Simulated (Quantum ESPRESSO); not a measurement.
# KF (Carobbiite): zone-centre phonons, part 2 of 4

Aim: the zone-centre modes of KF (Carobbiite).

Quantum ESPRESSO 7.5; DFT LDA, scalar-relativistic, plane waves, JTH PAW pseudopotentials.

So far. Step 2 (A first look): A gap of 5.8 eV opens on this mesh, so the crystal is taken as an insulator; the start stands at -3.6 GPa.

## (5) Linear response at Γ

At q = 0 one unit cell holds all displacements; symmetry groups them into irreducible representations that are solved one by one. The response to a field gives ε∞ and the Born charges, which polar modes need.

Input file ph.in:

```
phonons
&inputph
   prefix = 'x'
   outdir = './tmp'
   fildyn = 'g.dyn'
   tr2_ph = 1.0d-18
   epsil = .true.
/
0.000000000000 0.000000000000 0.000000000000
```

Launch:

```console
$ OMP_NUM_THREADS=1 mpirun -n 4 ph.x -nk 4 -in ph.in > ph.out
```

The program printed:

```text
[banners, grids, parts of the stress and lines that vanish by symmetry left out]
[banner, memory and clock lines left out]
Program PHONON v.7.5

     ./tmp/x.save/

     file K.upf: wavefunction(s)  3S 4S 3P 4P 0D renormalized
     file F.upf: wavefunction(s)  0S 2P 0P renormalized

     IMPORTANT: XC functional enforced from input :
     Exchange-correlation= PW
                           (   1   4   0   0   0   0   0)
     Any further DFT definition will be discarded
     Please, verify this is what you really want

     G-vector sticks info

     Reading collected, re-writing distributed wavefunctions in ./tmp/

     Number and degeneracy of irreps per q-point
       N         xq(1)         xq(2)         xq(3)   N irreps
       1   0.000000000   0.000000000   0.000000000       2
        3   3

     Calculation of q =    0.0000000   0.0000000   0.0000000

     phonons

     bravais-lattice index     =            2
     lattice parameter (alat)  =       9.7792  a.u.
     unit-cell volume          =     233.8038 (a.u.)^3
     number of atoms/cell      =            2
     number of atomic types    =            2
     kinetic-energy cut-off    =      60.0000  Ry
     charge density cut-off    =     480.0000  Ry
     convergence threshold     =      1.0E-18
     beta                      =       0.7000
     number of iterations used =            4
     Exchange-correlation= PW
                           (   1   4   0   0   0   0   0)

     celldm(1)=    9.77921  celldm(2)=    0.00000  celldm(3)=    0.00000
     celldm(4)=    0.00000  celldm(5)=    0.00000  celldm(6)=    0.00000

     crystal axes: (cart. coord. in units of alat)
               a(1) = ( -0.5000  0.0000  0.5000 )
               a(2) = (  0.0000  0.5000  0.5000 )
               a(3) = ( -0.5000  0.5000  0.0000 )

     reciprocal axes: (cart. coord. in units 2 pi/alat)
               b(1) = ( -1.0000 -1.0000  1.0000 )
               b(2) = (  1.0000  1.0000  1.0000 )
               b(3) = ( -1.0000  1.0000 -1.0000 )

     Atoms inside the unit cell:

     Cartesian axes

     site n.  atom      mass           positions (alat units)
        1  K      39.0983   tau(    1) = (    0.00000    0.00000    0.00000  )
        2  F      18.9984   tau(    2) = (   -0.50000    0.50000    0.50000  )

     Computing dynamical matrix for
                    q = (   0.0000000   0.0000000   0.0000000 )

     49 Sym.Ops. (with q -> -q+G )

     G cutoff = 1162.7576  (  41391 G-vectors)     FFT grid: ( 50, 50, 50)
     G cutoff =  581.3788  (  14649 G-vectors)  smooth grid: ( 36, 36, 36)
     number of k points=    29
                       cart. coord. in units 2pi/alat
        k(    1) = (   0.0000000   0.0000000   0.0000000), wk =   0.0039062
        k(    2) = (  -0.1250000   0.1250000  -0.1250000), wk =   0.0312500
        k(    3) = (  -0.2500000   0.2500000  -0.2500000), wk =   0.0312500
        [... further k-points left out ...]

     PseudoPot. # 1 for K  read from file:
     ./pseudo/K.upf
     Pseudo is Projector augmented-wave + core cor, Zval =  9.0
     Shape of augmentation charge: SINC**2
     Using radial grid of 1013 points,  5 beta functions with:
                l(1) =   0
                l(2) =   0
                l(3) =   1
                l(4) =   1
                l(5) =   2
     Q(r) pseudized with 0 coefficients

     PseudoPot. # 2 for F  read from file:
     ./pseudo/F.upf
     Pseudo is Projector augmented-wave + core cor, Zval =  7.0
     Shape of augmentation charge: SINC**2
     Using radial grid of  953 points,  4 beta functions with:
                l(1) =   0
                l(2) =   0
                l(3) =   1
                l(4) =   1
     Q(r) pseudized with 0 coefficients

     Mode symmetry, O_h (m-3m)  point group:

     Electric field:
     Dielectric constant
     Born effective charges as d Force / d E

     Atomic displacements:
     There are    2 irreducible representations

     Representation     1      3 modes -  To be done

     Representation     2      3 modes -  To be done

     Alpha used in Ewald sum =   2.8000

     Electric Fields Calculation

      iter #   1   av.it.:   6.1
      thresh= 1.000E-02 alpha_mix =  0.700 |ddv_scf|^2 =  9.129E-09

      iter #   2   av.it.:  12.8
      thresh= 9.554E-06 alpha_mix =  0.700 |ddv_scf|^2 =  1.204E-09

      iter #   3   av.it.:  12.3
      thresh= 3.470E-06 alpha_mix =  0.700 |ddv_scf|^2 =  7.798E-12

      iter #   4   av.it.:  12.4
      thresh= 2.793E-07 alpha_mix =  0.700 |ddv_scf|^2 =  3.408E-13

      iter #   5   av.it.:  11.9
      thresh= 5.838E-08 alpha_mix =  0.700 |ddv_scf|^2 =  2.065E-15

      iter #   6   av.it.:  12.9
      thresh= 4.544E-09 alpha_mix =  0.700 |ddv_scf|^2 =  3.169E-18

      iter #   7   av.it.:  12.7
      thresh= 1.780E-10 alpha_mix =  0.700 |ddv_scf|^2 =  1.384E-19

     End of electric fields calculation

          Dielectric constant in cartesian axis

          (       2.088461219      -0.000000000       0.000000000 )
          (      -0.000000000       2.088461219       0.000000000 )
          (       0.000000000       0.000000000       2.088461219 )

          Effective charges (d Force / dE) in cartesian axis without acoustic sum rule applied (asr)

           atom    1  K     Mean Z*:        1.14762
      Ex  (        1.14762        0.00000        0.00000 )
      Ey  (        0.00000        1.14762       -0.00000 )
      Ez  (        0.00000       -0.00000        1.14762 )
           atom    2  F     Mean Z*:       -1.14298
      Ex  (       -1.14298        0.00000        0.00000 )
      Ey  (        0.00000       -1.14298        0.00000 )
      Ez  (       -0.00000        0.00000       -1.14298 )

          Effective charges Sum: Mean:        0.00464
              0.00464        0.00000        0.00000
              0.00000        0.00464        0.00000
              0.00000        0.00000        0.00464

          Effective charges (d Force / dE) in cartesian axis with asr applied:
           atom    1  K     Mean Z*:        1.14530
      E*x (        1.14530        0.00000        0.00000 )
      E*y (        0.00000        1.14530       -0.00000 )
      E*z (        0.00000       -0.00000        1.14530 )
           atom    2  F     Mean Z*:       -1.14530
      E*x (       -1.14530       -0.00000       -0.00000 )
      E*y (       -0.00000       -1.14530        0.00000 )
      E*z (       -0.00000        0.00000       -1.14530 )

     Representation #   1 modes #   1   2   3

     Self-consistent Calculation

      iter #   1   av.it.:   6.7
      thresh= 1.000E-02 alpha_mix =  0.700 |ddv_scf|^2 =  4.891E-07

      iter #   2   av.it.:  12.8
      thresh= 6.994E-05 alpha_mix =  0.700 |ddv_scf|^2 =  2.707E-09

      iter #   3   av.it.:  13.4
      thresh= 5.203E-06 alpha_mix =  0.700 |ddv_scf|^2 =  2.720E-10

      iter #   4   av.it.:  12.9
      thresh= 1.649E-06 alpha_mix =  0.700 |ddv_scf|^2 =  6.899E-13

      iter #   5   av.it.:  13.0
      thresh= 8.306E-08 alpha_mix =  0.700 |ddv_scf|^2 =  2.989E-15

      iter #   6   av.it.:  12.8
      thresh= 5.467E-09 alpha_mix =  0.700 |ddv_scf|^2 =  1.496E-17

      iter #   7   av.it.:  13.2
      thresh= 3.868E-10 alpha_mix =  0.700 |ddv_scf|^2 =  3.354E-19

     End of self-consistent calculation

     Convergence has been achieved

     Representation #   2 modes #   4   5   6

     Self-consistent Calculation

      iter #   1   av.it.:   6.7
      thresh= 1.000E-02 alpha_mix =  0.700 |ddv_scf|^2 =  4.905E-07

      iter #   2   av.it.:  13.1
      thresh= 7.004E-05 alpha_mix =  0.700 |ddv_scf|^2 =  5.071E-08

      iter #   3   av.it.:  12.8
      thresh= 2.252E-05 alpha_mix =  0.700 |ddv_scf|^2 =  1.133E-10

      iter #   4   av.it.:  12.9
      thresh= 1.065E-06 alpha_mix =  0.700 |ddv_scf|^2 =  7.998E-13

      iter #   5   av.it.:  11.4
      thresh= 8.943E-08 alpha_mix =  0.700 |ddv_scf|^2 =  1.171E-13

      iter #   6   av.it.:  12.8
      thresh= 3.422E-08 alpha_mix =  0.700 |ddv_scf|^2 =  2.794E-17

      iter #   7   av.it.:  13.0
      thresh= 5.285E-10 alpha_mix =  0.700 |ddv_scf|^2 =  3.114E-18

      iter #   8   av.it.:  13.4
      thresh= 1.765E-10 alpha_mix =  0.700 |ddv_scf|^2 =  9.291E-21

     End of self-consistent calculation

     Convergence has been achieved

     Number of q in the star =    1
     List of q in the star:
          1   0.000000000   0.000000000   0.000000000

          Dielectric constant in cartesian axis

          (       2.088461219      -0.000000000       0.000000000 )
          (      -0.000000000       2.088461219       0.000000000 )
          (       0.000000000       0.000000000       2.088461219 )

          Effective charges (d Force / dE) in cartesian axis without acoustic sum rule applied (asr)

           atom    1  K     Mean Z*:        1.14762
      Ex  (        1.14762        0.00000        0.00000 )
      Ey  (        0.00000        1.14762       -0.00000 )
      Ez  (        0.00000       -0.00000        1.14762 )
           atom    2  F     Mean Z*:       -1.14298
      Ex  (       -1.14298        0.00000        0.00000 )
      Ey  (        0.00000       -1.14298        0.00000 )
      Ez  (       -0.00000        0.00000       -1.14298 )

          Effective charges Sum: Mean:        0.00464
              0.00464        0.00000        0.00000
              0.00000        0.00464        0.00000
              0.00000        0.00000        0.00464

          Effective charges (d Force / dE) in cartesian axis with asr applied:
           atom    1  K     Mean Z*:        1.14530
      E*x (        1.14530        0.00000        0.00000 )
      E*y (        0.00000        1.14530       -0.00000 )
      E*z (        0.00000       -0.00000        1.14530 )
           atom    2  F     Mean Z*:       -1.14530
      E*x (       -1.14530       -0.00000       -0.00000 )
      E*y (       -0.00000       -1.14530        0.00000 )
      E*z (       -0.00000        0.00000       -1.14530 )

     Diagonalizing the dynamical matrix

     q = (    0.000000000   0.000000000   0.000000000 )

 **************************************************************************
     freq (    1) =       0.057886 [THz] =       1.930867 [cm-1]
     freq (    2) =       0.057886 [THz] =       1.930867 [cm-1]
     freq (    3) =       0.057886 [THz] =       1.930867 [cm-1]
     freq (    4) =       6.347536 [THz] =     211.730998 [cm-1]
     freq (    5) =       6.347536 [THz] =     211.730998 [cm-1]
     freq (    6) =       6.347536 [THz] =     211.730998 [cm-1]
 **************************************************************************

     Mode symmetry, O_h (m-3m)  point group:

     freq (   1-   3) =          1.9  [cm-1]   --> T_1u G_15  G_4- I
     freq (   4-   6) =        211.7  [cm-1]   --> T_1u G_15  G_4- I
```

Wall time 64 s (4 MPI ranks of Arm Neoverse V2, shared host); 4.2 min of CPU time.

Numbers from this step:

```yaml
miss_of_the_charge_sum_rule: 0.004640 e
largest_acoustic_frequency_at_the_zone_centre_before_the_sum_rule: 1.93 cm⁻¹
highest_optical_zone_centre_mode_no_lo_to_term: 211.7 cm⁻¹
lowest_optical_zone_centre_mode: 211.7 cm⁻¹
mean_high_frequency_dielectric_constant: 2.088
largest_born_charge_in_size_third_of_the_trace: 1.148 e
```

Born charge (rows field, columns displacement), before the sum rule (e), principal values of the symmetric part by kind of site:

```csv
atom,atoms with these values,low,middle,high,mean
K1,1,1.15,1.15,1.15,1.15
F2,1,-1.14,-1.14,-1.14,-1.14
```

In full for F2:

```
-1.14  0.00  0.00
 0.00 -1.14  0.00
 0.00  0.00 -1.14
```

High-frequency dielectric tensor:

```
2.09 0.00 0.00
0.00 2.09 0.00
0.00 0.00 2.09
```

The acoustic modes at Γ come out as far as 1.9 cm⁻¹ from zero, where they should vanish, a small numerical error; the Born charges miss their sum rule by 0.0046 e, which is good.

## (6) Modes with the sum rule

A rigid shift of the crystal must cost nothing, but grids and finite bases break this; the acoustic sum rule is imposed before the matrix is diagonalised again. With Born charges the intensities follow, and the static dielectric tensor.

Input file dynmat.in:

```
&input
   fildyn = 'g.dyn'
   asr = 'simple'
   fileig = 'dynmat.eig'
   lperm = .true.
/
```

Launch:

```console
$ dynmat.x -in dynmat.in > dynmat.out
```

The program printed:

```text
[banner, memory and clock lines left out]
Program DYNMAT v.7.5

     Reading Dynamical Matrix from file g.dyn
     ...Force constants read
     ...epsilon and Z* read
     A direction for q was not specified:TO-LO splitting will be absent

     Polarizability (A^3 units)
     multiply by 0.733772 for Clausius-Mossotti correction
         3.000945   -0.000000    0.000000
        -0.000000    3.000945    0.000000
         0.000000    0.000000    3.000945

     IR activities are in (D/A)^2/amu units

# mode   [cm-1]    [THz]      IR
    1     -0.00   -0.0000    0.0000
    2      0.00    0.0000    0.0000
    3      0.00    0.0000    0.0000
    4    211.72    6.3472    2.3669
    5    211.72    6.3472    2.3669
    6    211.72    6.3472    2.3669

Electronic dielectric permittivity tensor (relative, adimensional)
         2.088461   -0.000000    0.000000
        -0.000000    2.088461    0.000000
         0.000000    0.000000    2.088461

 ... with zone-center polar mode contributions
         5.338982   -0.000000    0.000000
        -0.000000    5.338982    0.000000
         0.000000    0.000000    5.338982
```

Run time: 0.48 s. Hardware: 1 thread.

Read from the output:

```
mean static dielectric constant : 5.339
```

Unit eigenvectors of the mass-weighted matrix after the sum rule; no LO-TO term. Modes at Γ, with each element's share of the kinetic energy:

```csv
mode,frequency (cm⁻¹),symmetry,K %,F %
1,0.0,acoustic,67,33
2,0.0,acoustic,67,33
3,0.0,acoustic,67,33
4,211.7,T1u,33,67
5,211.7,T1u,33,67
6,211.7,T1u,33,67
```

Displacements in mode 6 (211.7 cm⁻¹), the largest set to 1:
```
K1   0.00  0.00 -0.49
F2   0.00  0.00  1.00
```

Degenerate modes summed, no LO-TO term. Lines of the infrared spectrum (strongest = 100):

```csv
position (cm⁻¹),lines merged,label,"IR intensity, relative"
212,3,T1u,100
```

Static dielectric tensor (ions relaxed, fixed cell):

```
5.34 0.00 0.00
0.00 5.34 0.00
0.00 0.00 5.34
```

The rule moves no optical mode by more than 0.1 cm⁻¹.

## (7) The LO-TO splitting (1 0 0)

A longitudinal polar mode sets up a macroscopic field that stiffens it; the term hangs on the direction from which q goes to zero.

Input file dynmat.in:

```
&input
   fildyn = 'g.dyn'
   asr = 'simple'
   fileig = 'dynmat.eig'
   q(1) = 1.0
   q(2) = 0.0
   q(3) = 0.0
/
```

Launch:

```console
$ dynmat.x -in dynmat.in > dynmat.out
```

The program printed:

```text
[banner, memory and clock lines left out]
Program DYNMAT v.7.5

     Reading Dynamical Matrix from file g.dyn
     ...Force constants read
     ...epsilon and Z* read

     Polarizability (A^3 units)
     multiply by 0.733772 for Clausius-Mossotti correction
         3.000945   -0.000000    0.000000
        -0.000000    3.000945    0.000000
         0.000000    0.000000    3.000945

     IR activities are in (D/A)^2/amu units

# mode   [cm-1]    [THz]      IR
    1     -0.00   -0.0000    0.0000
    2      0.00    0.0000    0.0000
    3      0.00    0.0000    0.0000
    4    211.72    6.3472    2.3669
    5    211.72    6.3472    2.3669
    6    338.52   10.1485    2.3669
```

Wall time 0.47 s (1 thread).

Read from the output:

* highest mode moved by the LO-TO term: 338.5 cm⁻¹

Zone-centre frequencies as printed; negative means imaginary. Modes:

```csv
mode,frequency (cm⁻¹)
1,0
2,0
3,0
4,211.7
5,211.7
6,338.5
```

The field moves one mode, from 212 to 338 cm⁻¹; the others stay.

## (8) Ground state, volume × 0.94

Bonds stiffen under compression, so frequencies follow the volume; the atoms are not relaxed anew.

Input file scf.in:

```
&control
   calculation = 'scf'
   prefix = 'x'
   outdir = './tmp'
   pseudo_dir = './pseudo'
   tprnfor = .true.
   tstress = .true.
/
&system
   ibrav = 2
   celldm(1) = 9.57957964
   nat = 2
   ntyp = 2
   ecutwfc = 60.0
   ecutrho = 480.0
   occupations = 'fixed'
   nbnd = 10
/
&electrons
   conv_thr = 1.0d-12
   mixing_beta = 0.7
   electron_maxstep = 100
/
ATOMIC_SPECIES
 K      39.0983  K.upf
 F      18.9984  F.upf
ATOMIC_POSITIONS crystal
 K      0.000000000   0.000000000   0.000000000
 F      0.500000000   0.500000000   0.500000000
K_POINTS automatic
 8 8 8 0 0 0
```

Launch:

```console
$ OMP_NUM_THREADS=1 mpirun -n 4 pw.x -nk 4 -in scf.in > scf.out
```

The program printed:

```text
[banners, grids, parts of the stress and lines that vanish by symmetry left out]
[banner, memory and clock lines left out]
Program PWSCF v.7.5

[...]
kinetic-energy cutoff     =      60.0000  Ry
     charge density cutoff     =     480.0000  Ry
     scf convergence threshold =      1.0E-12
[...]
Exchange-correlation= SLA PW NOGX NOGC
                           (   1   4   0   0   0   0   0)
[...]
48 Sym. Ops., with inversion, found
[...]
number of k points=    29
[...]
End of self-consistent calculation
[...]
highest occupied, lowest unoccupied level (ev):     2.2831    8.9586
!    total energy              =    -168.38240336 Ry
[...]
convergence has been achieved in  23 iterations
[...]
atom    1 type  1   force =    -0.00000000    0.00000000   -0.00000000
     atom    2 type  2   force =     0.00000000    0.00000000   -0.00000000
     Total force =     0.000000     Total SCF correction =     0.000000
[...]
total   stress  (Ry/bohr**3)                   (kbar)     P=       27.17
[...]
XML data file, charge density, pseudopotentials, collected wavefunctions
```

The job ended after 7 s (4 MPI ranks).

Numbers from this step:

- volume per atom: 16.28 Å³
- pressure: 2.717 GPa
- gap on the k-mesh: 6.676 eV

(Continued in part 3 of 4.)

[Host names and launcher messages were left out of these logs when they were recorded.]

[Logs are printed without paths, hosts, clocks, repeated set-up lines and the standing remarks that a program may print on its own settings, such as how far it seeks lower states.]

[Hosts, paths, dates, database ids (printed as entryN), source tags and the programs' standing remarks are cut or masked in the printed files.]
